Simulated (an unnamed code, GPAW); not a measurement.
## Screening of a field by H-GaAs-Cl chair under Sb2Se3 quintuple layer, AA'

Aim: the dipole that a field along the normal induces in H-GaAs-Cl chair under Sb2Se3 quintuple layer, AA'.

Method: unnamed-code plane waves; layer without images along its normal, relaxation of atoms and in-plane cell, with D3(BJ) dispersion; PAW set soft_1, in the first sound run; inputs show where later runs differ, in GPAW 26.7.0 and the unnamed code.

This is a report of a sequence of runs, with most program output left out.

### 1. Starting point

The cell holds 9 atoms: 1 Cl, 1 As, 1 Ga, 1 H, 3 Se and 2 Sb. Cell: a = 4.023 Å, b = 4.023 Å, c = 30.443 Å, α = 90.0°, β = 90.0°, γ = 120.0°. Regions: layer 1: H-GaAs-Cl chair, 4 atoms (1 Cl, 1 As, 1 Ga and 1 H); layer 2: Sb2Se3 quintuple layer, 5 atoms (3 Se and 2 Sb). Vacuum lies along c.

### 2. Relaxing the atoms

The atoms are relaxed first, since the surface dipole, and with it the work function, follows the positions of the outer layers.

input.yaml reads:

```yaml
crystal:
  lattice:
    - [4.02325, 0.0, 0.0]
    - [-2.011625, 3.4842367058, 0.0]
    - [0.0, 0.0, 30.4433333337]
  atoms:
    - { symbol: Cl, position: [0.6666666667, 0.3333333333, 0.2627833133] }
    - { symbol: As, position: [0.6666666667, 0.3333333333, 0.3353772036] }
    - { symbol: Ga, position: [0.3333333333, 0.6666666667, 0.361765028] }
    - { symbol: H, position: [0.3333333333, 0.6666666667, 0.4120223365] }
    - { symbol: Se, position: [0.0, 0.0, 0.5007117048] }
    - { symbol: Sb, position: [0.6666666667, 0.3333333333, 0.5549107632] }
    - { symbol: Se, position: [0.3333333333, 0.6666666667, 0.6189641958] }
    - { symbol: Sb, position: [0.0, 0.0, 0.6830176284] }
    - { symbol: Se, position: [0.6666666667, 0.3333333333, 0.7372166867] }
  periodic: [true, true, false]
kpoints:
  mp_grid: { grid: [9, 9, 1] }
hamiltonian:
  xc: pbe
  dispersion: d3bj
  pseudopotentials: { kind: paw, paw: { folder: soft_1 } }
scf:
  occupations: { method: fermi_dirac, width: 0.05 }
relax:
  f_tol: 0.01
  max_steps: 90
  cell: {}
```

Started as:

```bash
dft run input.yaml --threads 4 --pin off --max-ram 8192MiB --backend cpu --events-out ev --progress --plain --runs-dir out
```

Run time: 1.9 min. Hardware: 4 threads of Arm Neoverse V2, shared host; peak memory 1.6 GiB.

The steps of the relaxation:

| step | energy less that of the first step (eV) | largest force component (eV/Å) | volume (Å³) |
| --- | --- | --- | --- |
| 1 | 0.0000 | 0.6697 | 738.56 |
| 2 | -0.0724 | 0.5234 | 734.79 |
| 3 | -0.1322 | 0.0789 | 737.40 |
| 4 | -0.1567 | 0.0844 | 737.33 |
| 5 | -0.1650 | 0.0631 | 740.63 |
| 6 | -0.1658 | 0.0182 | 741.63 |
| 7 | -0.1659 | 0.0036 | 741.71 |
| 8* | -0.1660 | 0.0036 | 741.71 |

Relaxation steps marked * repeat the geometry before them on a plane-wave basis chosen anew for their cell, so energy and pressure can jump there.

The run keeps the 6 symmetry operations that it works with, so distortions that break them were not tested.

| cell as run | before | after | change |
| --- | --- | --- | --- |
| a (Å) | 4.023 | 4.032 | +0.2 % |
| b (Å) | 4.023 | 4.032 | +0.2 % |

The atoms that moved most (Å, along periodic axes as changes of fractional coordinates times the final cell, across vacuum about the mean position):

| atom | dx | dy | dz | length |
| --- | --- | --- | --- | --- |
| Se9 | 0.000 | 0.000 | -0.628 | 0.628 |
| Cl1 | 0.000 | 0.000 | 0.580 | 0.580 |
| H4 | 0.000 | 0.000 | 0.574 | 0.574 |
| As2 | 0.000 | 0.000 | 0.553 | 0.553 |
| Ga3 | 0.000 | 0.000 | 0.537 | 0.537 |
| Sb8 | 0.000 | 0.000 | -0.532 | 0.532 |
| Se7 | 0.000 | 0.000 | -0.451 | 0.451 |
| Sb6 | 0.000 | 0.000 | -0.366 | 0.366 |

Numbers from this step:

```yaml
free_energy: -39115.3820 eV
gap_by_band_count: 0.5535 eV
symmetry_operations: 6
```

The relaxation lowered the energy of the cell by 0.166 eV.

### 3. The slab's potential

The work function is the vacuum plateau of the electrostatic potential less the Fermi level; a dipole layer lets the two faces have plateaus of their own.

This step: GPAW, PAW setups; slab in vacuum (GPAW 26.7.0).

The cell differs from the one that the last finished run ended in (c 52.687 → 29.236 Å).

run.py reads:

```python
import json
import numpy as np
from ase import Atoms
from gpaw import GPAW, PW

slab = Atoms(
    ['Cl', 'As', 'Ga', 'H', 'Se', 'Sb', 'Se', 'Sb', 'Se'],
    positions=[
        [2.01591, 1.16389, 8.00000],
        [2.01591, 1.16389, 10.18314],
        [0.00000, 2.32777, 10.96981],
        [0.00000, 2.32777, 12.53720],
        [-0.00000, 0.00000, 14.39518],
        [2.01591, 1.16389, 15.94749],
        [0.00000, 2.32777, 17.81275],
        [-0.00000, 0.00000, 19.68155],
        [2.01591, 1.16389, 21.23559]],
    cell=[[4.03182, -0.0, -0.0], [-2.01591, 3.49166, -0.0], [-0.0, -0.0, 29.2356]],
    pbc=[True, True, False])

slab.calc = GPAW(mode=PW(500), xc='PBE', kpts={'size': (9, 9, 1), 'gamma': True},
                 occupations={'name': 'fermi-dirac', 'width': 0.05}, nbands='200%',
                 convergence={'density': 1e-05}, maxiter=200,
                 poissonsolver={'dipolelayer': 'xy'},
                 symmetry={'tolerance': 1e-3}, txt='slab.txt')
result = {}
energy = slab.get_potential_energy()
fermi = slab.calc.get_fermi_level()
v = slab.calc.get_electrostatic_potential().mean((0, 1)) - fermi
n = slab.calc.get_pseudo_density().mean((0, 1))
L = slab.cell[2, 2]
z = np.arange(len(v)) * L / len(v)
low, high = slab.positions[:, 2].min(), slab.positions[:, 2].max()
below, above = np.interp([low - 5.8, high + 5.8], z, v)
slopes = [np.interp(x, z, np.gradient(v, z)) for x in (low - 5.8, high + 5.8)]
eps = np.array([[slab.calc.get_eigenvalues(k, s) for k in range(len(slab.calc.get_ibz_k_points()))]
                for s in range(slab.calc.get_number_of_spins())]) - fermi
top, bottom = eps[eps < 0].max(), eps[eps > 0].min()
dipole = slab.get_dipole_moment()[2]
print(f'energy {energy:.4f} eV, Fermi level {fermi:.4f} eV, dipole {dipole:.5f} e A')
print(f'potential 5.8 A off the faces, from the Fermi level: lower {below:.4f} eV, upper {above:.4f} eV')
print(f'slope of the potential there: lower {slopes[0]:.5f}, upper {slopes[1]:.5f} eV/A')
print(f'nearest levels on the mesh: {top:.4f} and {bottom:.4f} eV')
print('magnetic moment', round(slab.get_magnetic_moment(), 3))
result.update(energy=energy, fermi=fermi, dipole=dipole, below=below, above=above, slopes=slopes, edges=[top, bottom],
              z=z.tolist(), v=v.tolist(), n=n.tolist(), positions=slab.positions.tolist(),
              forces=slab.get_forces(apply_constraint=False).tolist(), moments=slab.get_magnetic_moments().tolist())
json.dump(result, open('result.json', 'w'))
```

Started as:

```bash
OMP_NUM_THREADS=1 OPENBLAS_NUM_THREADS=1 python run.py
```

Numbers from this step:

```yaml
dipole_along_the_normal: 0.04524 e·Å
levels_nearest_the_fermi_level_on_the_mesh: -0.3343, 0.2108 eV from the Fermi level
upper_work_function: 5.126 eV
lower_work_function: 5.705 eV
upper_ionisation_energy: 5.460 eV
```

The electrostatic potential energy of an electron (without an applied field's), less the Fermi level, planar mean oscillates, so the rows of the table below give means over windows of 1 Å about each position, cut where the curve ends. Its maxima inside the range that stand out by 2 % of the span (Å: eV): 9.0: 2.74, 13.1: 3.77, 15.1: -4.50, 17.0: -1.31, 18.6: -1.28, 20.6: -4.46. Its minima: 7.9: -8.26, 10.3: -12.9, 14.4: -12.9, 15.9: -14.7, 17.8: -12.6, 19.7: -14.7, 21.2: -12.8.

Table of electrostatic potential energy of an electron (without an applied field's), less the Fermi level, planar mean by z; means over each step:

z (Å), electrostatic potential energy of an electron (without an applied field's), less the Fermi level, planar mean (eV) and a bar from the least value:
```
        0        5.6 ##############################
        1        5.7 ##############################
        2        5.7 ##############################
        3        5.7 ##############################
        4        5.7 ##############################
        5        5.7 ##############################
        6        5.7 ##############################
        7        4.3 ############################
        8       -4.6 ############
        9        1.6 #######################
       10       -8.8 #####
       11       -8.6 #####
       12        1.6 #######################
       13        3.3 ##########################
       14       -5.5 ###########
       15       -7.0 ########
       16      -11.6 
       17       -3.2 ###############
       18       -8.3 ######
       19       -5.1 ###########
       20      -10.3 ##
       21       -8.9 #####
       22        0.1 ####################
       23        4.8 ############################
       24        5.1 #############################
       25        5.1 #############################
       26        5.1 #############################
       27        5.1 #############################
       28        5.1 #############################
       29        5.2 #############################
```

The pseudo valence density, planar mean oscillates, so the rows of the table below give means over windows of 1 Å about each position, cut where the curve ends. Its maxima inside the range that stand out by 2 % of the span (Å: e/Å³): 8.2: 0.336, 10.6: 0.319, 11.5: 0.148, 14.1: 0.263, 15.9: 1.12, 17.4: 0.299, 18.3: 0.298, 19.7: 1.12, 21.6: 0.262. Its minima: 9.1: 0.119, 11.1: 0.109, 13.0: 0.0661, 14.4: 0.164, 16.8: 0.233, 17.7: 0.177, 18.8: 0.232, 21.2: 0.164.

Table of pseudo valence density, planar mean by z; means over each step:

| z (Å) | pseudo valence density, planar mean (e/Å³) |
| --- | --- |
| 5 | 8.4e-5 |
| 6 | 0.00307 |
| 7 | 0.0910 |
| 8 | 0.316 |
| 9 | 0.162 |
| 10 | 0.227 |
| 11 | 0.181 |
| 12 | 0.112 |
| 13 | 0.0850 |
| 14 | 0.207 |
| 15 | 0.332 |
| 16 | 0.788 |
| 17 | 0.270 |
| 18 | 0.241 |
| 19 | 0.394 |
| 20 | 0.703 |
| 21 | 0.262 |
| 22 | 0.159 |
| 23 | 0.0142 |
| 24 | 7.5e-4 |
| 25 | 4.0e-5 |

Force by atom:

| atom | x (eV/Å) | y (eV/Å) | z (eV/Å) | size |
| --- | --- | --- | --- | --- |
| Cl1 | 0.000 | 0.000 | -0.137 | 0.137 |
| As2 | 0.000 | 0.000 | -0.066 | 0.066 |
| Ga3 | 0.000 | 0.000 | -0.426 | 0.426 |
| H4 | 0.000 | 0.000 | 0.466 | 0.466 |
| Se5 | 0.000 | 0.000 | 0.001 | 0.001 |
| Sb6 | 0.000 | 0.000 | -0.037 | 0.037 |
| Se7 | 0.000 | 0.000 | 0.010 | 0.010 |
| Sb8 | 0.000 | 0.000 | 0.100 | 0.100 |
| Se9 | 0.000 | 0.000 | 0.088 | 0.088 |

The layer is gapped, so the Fermi level lies somewhere inside the gap, set by smearing and numerics, and these work functions are no property of the material; the band edges below the vacuum level are. The potential is flat to 2.3e-4 eV/Å where it is read, so the vacuum is wide enough. The geometry is the other program's minimum (found with a dispersion term); here the largest force on a free atom is 0.47 eV/Å.

### 4. Field on

A uniform field along the normal polarises the slab; the atoms stay fixed, so this is the electronic response alone.

Changes to run.py since step 3:

```diff
@@ -4,2 +4,3 @@
 from gpaw import GPAW, PW
+from gpaw.external import ConstantElectricField
 
@@ -24,2 +25,3 @@
                  poissonsolver={'dipolelayer': 'xy'},
+                 external=ConstantElectricField(-0.2, [0, 0, 1]),
                  symmetry={'tolerance': 1e-3}, txt='slab.txt')
```

Numbers from this step:

| Item | Value |
| --- | --- |
| dipole along the normal | -0.1697 e·Å |
| levels nearest the Fermi level on the mesh | -0.2255, 0.1743 eV from the Fermi level |
| potential below the slab, the applied field's own ramp left out | 4.434 eV from the Fermi level |
| potential above the slab, the applied field's own ramp left out | 6.615 eV from the Fermi level |

The electrostatic potential energy of an electron (without an applied field's), less the Fermi level, planar mean oscillates, so the rows of the table below give means over windows of 1 Å about each position, cut where the curve ends. Its maxima inside the range that stand out by 2 % of the span (Å: eV): 9.0: 1.78, 13.1: 3.49, 15.1: -4.44, 17.0: -0.875, 18.6: -0.524, 20.6: -3.32, 28.1: 6.62. Its minima: 7.9: -9.39, 10.3: -13.6, 14.4: -12.9, 15.9: -14.5, 17.8: -12.0, 19.7: -13.7, 21.2: -11.6.

Electrostatic potential energy of an electron (without an applied field's), less the Fermi level, planar mean against z; means over each step:

| z (Å) | electrostatic potential energy of an electron (without an applied field's), less the Fermi level, planar mean (eV) |
| --- | --- |
| 0 | 4.85 |
| 1 | 4.43 |
| 2 | 4.43 |
| 3 | 4.43 |
| 4 | 4.43 |
| 5 | 4.43 |
| 6 | 4.40 |
| 7 | 3.03 |
| 8 | -5.70 |
| 9 | 0.623 |
| 10 | -9.55 |
| 11 | -9.23 |
| 12 | 1.16 |
| 13 | 2.99 |
| 14 | -5.65 |
| 15 | -6.96 |
| 16 | -11.4 |
| 17 | -2.79 |
| 18 | -7.66 |
| 19 | -4.29 |
| 20 | -9.25 |
| 21 | -7.68 |
| 22 | 1.50 |
| 23 | 6.30 |
| 24 | 6.60 |
| 25 | 6.61 |
| 26 | 6.62 |
| 27 | 6.62 |
| 28 | 6.62 |
| 29 | 6.43 |

Force by atom:

| atom | x (eV/Å) | y (eV/Å) | z (eV/Å) | size |
| --- | --- | --- | --- | --- |
| Cl1 | 0.000 | 0.000 | -0.072 | 0.072 |
| As2 | 0.000 | 0.000 | -0.123 | 0.123 |
| Ga3 | 0.000 | 0.000 | -0.463 | 0.463 |
| H4 | 0.000 | 0.000 | 0.493 | 0.493 |
| Se5 | 0.000 | 0.000 | 0.014 | 0.014 |
| Sb6 | 0.000 | 0.000 | -0.071 | 0.071 |
| Se7 | 0.000 | 0.000 | 0.052 | 0.052 |
| Sb8 | 0.000 | 0.000 | 0.064 | 0.064 |
| Se9 | 0.000 | 0.000 | 0.105 | 0.105 |

The dipole is now -0.170 e Å, against 0.045 in the run without a field.

### 5. In a field

Changes to run.py since step 4:

```diff
@@ -25,3 +25,3 @@
                  poissonsolver={'dipolelayer': 'xy'},
-                 external=ConstantElectricField(-0.2, [0, 0, 1]),
+                 external=ConstantElectricField(-0.1, [0, 0, 1]),
                  symmetry={'tolerance': 1e-3}, txt='slab.txt')
```

This step gave:

```
dipole along the normal                                         : -0.06211 e·Å
levels nearest the Fermi level on the mesh                      : -0.2880, 0.2015 eV from the Fermi level
potential below the slab, the applied field's own ramp left out : 5.080 eV from the Fermi level
potential above the slab, the applied field's own ramp left out : 5.879 eV from the Fermi level
```

The electrostatic potential energy of an electron (without an applied field's), less the Fermi level, planar mean oscillates, so the rows of the table below give means over windows of 1 Å about each position, cut where the curve ends. Its maxima inside the range that stand out by 2 % of the span (Å: eV): 9.0: 2.27, 13.1: 3.64, 15.1: -4.46, 17.0: -1.08, 18.6: -0.895, 20.6: -3.88. Its minima: 7.9: -8.81, 10.3: -13.3, 14.4: -12.9, 15.9: -14.6, 17.8: -12.3, 19.7: -14.2, 21.2: -12.2.

Table of electrostatic potential energy of an electron (without an applied field's), less the Fermi level, planar mean by z; means over each step:

z (Å), electrostatic potential energy of an electron (without an applied field's), less the Fermi level, planar mean (eV) and a bar from the least value:
```
        0        5.2 #############################
        1        5.1 #############################
        2        5.1 #############################
        3        5.1 #############################
        4        5.1 #############################
        5        5.1 #############################
        6        5.0 #############################
        7        3.7 ##########################
        8       -5.1 ###########
        9        1.1 ######################
       10       -9.1 ####
       11       -8.9 ####
       12        1.4 ######################
       13        3.1 #########################
       14       -5.6 ##########
       15       -7.0 ########
       16      -11.5 
       17       -3.0 ###############
       18       -8.0 ######
       19       -4.7 ############
       20       -9.8 ###
       21       -8.3 ######
       22        0.8 #####################
       23        5.6 #############################
       24        5.9 ##############################
       25        5.9 ##############################
       26        5.9 ##############################
       27        5.9 ##############################
       28        5.9 ##############################
       29        5.8 ##############################
```

Force by atom:

| atom | x (eV/Å) | y (eV/Å) | z (eV/Å) | size |
| --- | --- | --- | --- | --- |
| Cl1 | 0.000 | 0.000 | -0.105 | 0.105 |
| As2 | 0.000 | 0.000 | -0.095 | 0.095 |
| Ga3 | 0.000 | 0.000 | -0.445 | 0.445 |
| H4 | 0.000 | 0.000 | 0.479 | 0.479 |
| Se5 | 0.000 | 0.000 | 0.008 | 0.008 |
| Sb6 | 0.000 | 0.000 | -0.053 | 0.053 |
| Se7 | 0.000 | 0.000 | 0.031 | 0.031 |
| Sb8 | 0.000 | 0.000 | 0.081 | 0.081 |
| Se9 | 0.000 | 0.000 | 0.096 | 0.096 |

The dipole is now -0.0621 e Å, against 0.045 in the run without a field.

### 6. In a field

Changes to run.py since step 5:

```diff
@@ -25,3 +25,3 @@
                  poissonsolver={'dipolelayer': 'xy'},
-                 external=ConstantElectricField(-0.1, [0, 0, 1]),
+                 external=ConstantElectricField(-0.05, [0, 0, 1]),
                  symmetry={'tolerance': 1e-3}, txt='slab.txt')
```

The electrostatic potential energy of an electron (without an applied field's), less the Fermi level, planar mean oscillates, so the rows of the table below give means over windows of 1 Å about each position, cut where the curve ends. Its maxima inside the range that stand out by 2 % of the span (Å: eV): 9.0: 2.50, 13.1: 3.71, 15.1: -4.48, 17.0: -1.20, 18.6: -1.09, 20.6: -4.17. Its minima: 7.9: -8.53, 10.3: -13.1, 14.4: -12.9, 15.9: -14.6, 17.8: -12.4, 19.7: -14.4, 21.2: -12.5.

The electrostatic potential energy of an electron (without an applied field's), less the Fermi level, planar mean by z; means over each step:

z (Å), electrostatic potential energy of an electron (without an applied field's), less the Fermi level, planar mean (eV) and a bar from the least value:
```
        0        5.4 ##############################
        1        5.4 ##############################
        2        5.4 ##############################
        3        5.4 ##############################
        4        5.4 ##############################
        5        5.4 ##############################
        6        5.4 ##############################
        7        4.0 ###########################
        8       -4.9 ############
        9        1.3 #######################
       10       -8.9 #####
       11       -8.8 #####
       12        1.5 #######################
       13        3.2 ##########################
       14       -5.5 ###########
       15       -7.0 ########
       16      -11.6 
       17       -3.1 ###############
       18       -8.1 ######
       19       -4.9 ############
       20      -10.0 ###
       21       -8.6 #####
       22        0.5 #####################
       23        5.2 #############################
       24        5.5 ##############################
       25        5.5 ##############################
       26        5.5 ##############################
       27        5.5 ##############################
       28        5.5 ##############################
       29        5.5 ##############################
```

### 7. In a field

Changes to run.py since step 6:

```diff
@@ -25,3 +25,3 @@
                  poissonsolver={'dipolelayer': 'xy'},
-                 external=ConstantElectricField(-0.05, [0, 0, 1]),
+                 external=ConstantElectricField(0.05, [0, 0, 1]),
                  symmetry={'tolerance': 1e-3}, txt='slab.txt')
```

The electrostatic potential energy of an electron (without an applied field's), less the Fermi level, planar mean oscillates, so the rows of the table below give means over windows of 1 Å about each position, cut where the curve ends. Its maxima inside the range that stand out by 2 % of the span (Å: eV): 1.1: 6.02, 9.0: 2.97, 13.1: 3.84, 15.1: -4.52, 17.0: -1.43, 18.6: -1.48, 20.6: -4.75. Its minima: 7.9: -7.99, 10.3: -12.7, 14.4: -12.9, 16.0: -14.7, 17.8: -12.7, 19.7: -14.9, 21.2: -13.2.

Electrostatic potential energy of an electron (without an applied field's), less the Fermi level, planar mean against z; means over each step:

| z (Å) | electrostatic potential energy of an electron (without an applied field's), less the Fermi level, planar mean (eV) |
| --- | --- |
| 0 | 5.78 |
| 1 | 6.01 |
| 2 | 6.01 |
| 3 | 6.01 |
| 4 | 6.01 |
| 5 | 6.01 |
| 6 | 5.97 |
| 7 | 4.57 |
| 8 | -4.32 |
| 9 | 1.80 |
| 10 | -8.57 |
| 11 | -8.49 |
| 12 | 1.70 |
| 13 | 3.35 |
| 14 | -5.48 |
| 15 | -7.02 |
| 16 | -11.7 |
| 17 | -3.34 |
| 18 | -8.46 |
| 19 | -5.34 |
| 20 | -10.5 |
| 21 | -9.22 |
| 22 | -0.249 |
| 23 | 4.46 |
| 24 | 4.73 |
| 25 | 4.75 |
| 26 | 4.75 |
| 27 | 4.75 |
| 28 | 4.75 |
| 29 | 4.85 |

(Part 1 of 2 ends here.)

[Logs are printed without paths, hosts, clocks, repeated set-up lines and the standing remarks that a program may print on its own settings, such as how far it seeks lower states.]

[Hosts, paths, dates, database ids (printed as entryN), source tags and the programs' standing remarks are cut or masked in the printed files.]
